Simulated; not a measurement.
## From three elastic constants to directional properties of AlP

Theory: DFT PBE0, scalar-relativistic, plane waves, PAW. Settings: 420 eV plane-wave cutoff, Γ-centred 10×10×10 mesh, Fermi-Dirac smearing of 0.15 eV. No spin polarisation.

The cell is fixed (symmetry leaves no force on the atoms) and stands under 0.2 GPa:
```
Al P
1.0
     0.00000    2.51300    2.51300
     2.51300    0.00000    2.51300
     2.51300    2.51300    0.00000
Al P
1 1
Direct
  0.00000 0.00000 0.00000
  0.50000 0.50000 0.50000
```

The cell is the ideal cubic rocksalt prototype; this isn't the usual structure of the compound. In a metal, frequencies and elastic constants depend on the k mesh and the smearing, soft modes and shear constants most. The constants from two strain amplitudes disagree, so they are only loosely converged.

With ions relaxed, on the cubic axes: C11 = 225.8, C12 = 62.4, C44 = 44.9 GPa. The density is 3.032 g/cm³.

Q: Is the crystal stable against strain, and how anisotropic is it?

A: Born's conditions hold: C11 + 2C12 = 350.7, C11 − C12 = 163.4 and C44 = 44.9 GPa are all positive. B = (C11 + 2C12)/3 = 116.9 GPa. The two shear moduli are C44 and C′ = (C11 − C12)/2 = 81.7 GPa, so Zener's ratio is A = C44/C′ = 0.55: the shear C44 is the soft one, as in NaCl, KCl, the halide perovskites and the bcc metals V, Nb, Cr and Mo. The Cauchy pressure C12 − C44 is 17.5 GPa; it would vanish for pair forces between atoms on inversion centres at zero pressure, and a positive value is usual with metallic or many-body binding.

Q: Give the sound speeds along the three symmetry directions.

A: The Christoffel equation gives ρv² for each branch:
| direction | branch | ρv² | GPa | v (m/s) |
| --- | --- | --- | --- | --- |
| [100] | L | C11 | 225.8 | 8630 |
| [100] | T (×2) | C44 | 44.9 | 3849 |
| [110] | L | (C11 + C12 + 2C44)/2 | 189.0 | 7896 |
| [110] | T, u ∥ [001] | C44 | 44.9 | 3849 |
| [110] | T, u ∥ [1-10] | (C11 − C12)/2 | 81.7 | 5190 |
| [111] | L | (C11 + 2C12 + 4C44)/3 | 176.8 | 7636 |
| [111] | T (×2) | (C11 − C12 + C44)/3 | 69.4 | 4785 |

Q: How does Young's modulus depend on direction?

A: Inverting gives S11 = 5.031, S12 = -1.090, S44 = 22.262 TPa⁻¹. Along a unit vector (l, m, n), 1/E = S11 − 2(S11 − S12 − S44/2)(l²m² + m²n² + n²l²), where the last bracket is 0, 1/4 and 1/3 for [100], [110] and [111]: E = 199, 133 and 119 GPa. With A < 1 the cube edge is stiffest. For a film on (001), the biaxial modulus is C11 + C12 − 2C12²/C11 = 254 GPa and the normal strain is −2C12/C11 = -0.55 times the in-plane one.

Cost: 2 runs of about 13 core-minutes in all, on Intel Xeon 6975P-C (Granite Rapids) (shared hosts).

Rocksalt AlP resists stretching along the cube edges far better than it resists shear between them. The geometry of the nearest-neighbour network accounts for this: the Al–P contacts lie along ⟨100⟩, so C11 and C′ change their lengths directly, whereas the C44 shear to first order only bends the angles between them. Young's modulus accordingly falls from 199 GPa along [100] to 119 GPa along [111], and the longitudinal sound speed falls in the same order. Overlap of p orbitals along the cube axes probably reinforces the pattern. The positive Cauchy pressure suggests that central pair forces alone don't describe the binding, but it can't by itself identify a metallic contribution.

The anisotropy shouldn't be carried over to ordinary zincblende AlP, a semiconductor whose tetrahedral bonds point along ⟨111⟩ and which is typically stiffest in that direction. Born's conditions establish resistance to small homogeneous strains only; they leave open both instability towards phonons at finite wavevector and the energy relative to competing structures.
